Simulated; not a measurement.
Computed with an electronic-structure code, DFT PBE, scalar-relativistic, plane waves, PAW. All cells share a 420 eV cutoff and Γ-centred k meshes spaced at most about 0.3 Å⁻¹ (about 0.25 or finer for metals, 2π included). No spin polarisation in the final relaxations.

All energies are static (0 K, no zero-point motion).

Two forms of Ta₃TiN₄ were relaxed alike.

A.

```cif
data_structure
_symmetry_space_group_name_H-M 'P-6m2'
_symmetry_Int_Tables_number 187
_cell_length_a 5.8745
_cell_length_b 5.8745
_cell_length_c 2.8551
_cell_angle_alpha 90.000
_cell_angle_beta 90.000
_cell_angle_gamma 120.000
_cell_volume 85.33
loop_
_atom_site_label
_atom_site_type_symbol
_atom_site_symmetry_multiplicity
_atom_site_Wyckoff_symbol
_atom_site_fract_x
_atom_site_fract_y
_atom_site_fract_z
_atom_site_occupancy
Ti1 Ti 1 f 0.66667 0.33333 0.50000 1
Ta1 Ta 3 k 0.16817 0.33634 0.50000 1
N1 N 1 a 0.00000 0.00000 0.00000 1
N2 N 3 j 0.99906 0.49953 0.00000 1
```

B.

```cif
data_structure
_symmetry_space_group_name_H-M 'Cmmm'
_symmetry_Int_Tables_number 65
_cell_length_a 6.1965
_cell_length_b 8.7470
_cell_length_c 3.0974
_cell_angle_alpha 90.000
_cell_angle_beta 90.000
_cell_angle_gamma 90.000
_cell_volume 167.88
loop_
_atom_site_label
_atom_site_type_symbol
_atom_site_symmetry_multiplicity
_atom_site_Wyckoff_symbol
_atom_site_fract_x
_atom_site_fract_y
_atom_site_fract_z
_atom_site_occupancy
Ti1 Ti 2 d 0.00000 0.00000 0.50000 1
Ta1 Ta 4 e 0.25000 0.25000 0.00000 1
Ta2 Ta 2 c 0.50000 0.00000 0.50000 1
N1 N 4 g 0.24345 0.00000 0.00000 1
N2 N 4 j 0.50000 0.25377 0.50000 1
```

Task: Which form is favoured at zero pressure, and by what margin per atom?

Result: A is lower, by 104 meV/atom. A has Ti and Ta ordered on tungsten carbide sites, space group P-6m2 (No. 187), 10.7 Å³/atom and no gap on its mesh; B has Ti and Ta ordered on rock salt sites, space group Cmmm (No. 65), 10.5 Å³/atom and no gap. In A, around Ti lie 6 N at 2.21 Å, 2 Ti at 2.86 Å and 6 Ta at 2.94 Å; Ta is surrounded by 6 N at 2.21–2.23 Å, 6 Ta at 2.86–2.96 Å and 2 Ti at 2.94 Å; N on a site of symmetry -6m2 has 6 Ta at 2.23 Å; 1 more site not described. In B, around Ti lie 6 N at 2.15–2.16 Å, 10 Ta at 3.10 Å and 2 Ti at 3.10 Å; Ta on a site of symmetry 2/m is surrounded by 6 N at 2.19 Å, 4 Ti at 3.10 Å and 8 Ta at 3.10 Å; N on a site of symmetry 2mm is surrounded by 2 Ti at 2.16 Å and 4 Ta at 2.19–2.22 Å; 2 more sites not described. Both come from invented guesses.

Spin–orbit coupling, which can matter for Ta, is left out. Cells relaxed within their symmetry can be saddle points.

Form A is favoured over B by 104 meV/atom, even though its metal–nitrogen bonds are no shorter and its volume per atom is slightly larger. What sets it apart is closer metal–metal contact, from 2.86 Å, against about 3.10 Å in B. This suggests that the preference comes from the metal d electrons rather than from stronger metal–nitrogen bonding.

Tantalum brings one more valence electron than titanium. In rock salt nitrides the extra electrons enter metal d bands that are nonbonding to antibonding towards nitrogen, whereas the trigonal prisms of the tungsten carbide type split the d states so that this filling is better accommodated. The result fits the known leaning of tantalum nitride away from rock salt, which titanium nitride prefers; at this tantalum-rich composition the tantalum preference probably prevails.

Because B is denser, pressure should narrow the gap between the two. The comparison does not show that A would resist separation into the binary nitrides.

Time and hardware: of two of the runs behind this (PBE cell relaxation; inputs of 8 atoms), the shorter took 3.3 min of wall time and the longer 7.4 min, on one thread of Intel Xeon at 2.5 GHz (Skylake/Cascade Lake). Launch command: `dft run input.yaml --threads 1 --pin off --max-ram 2560MiB --backend cpu --events-out ev --progress --plain --runs-dir out`. The hosts were shared, so the times are rough. The program was a development build.
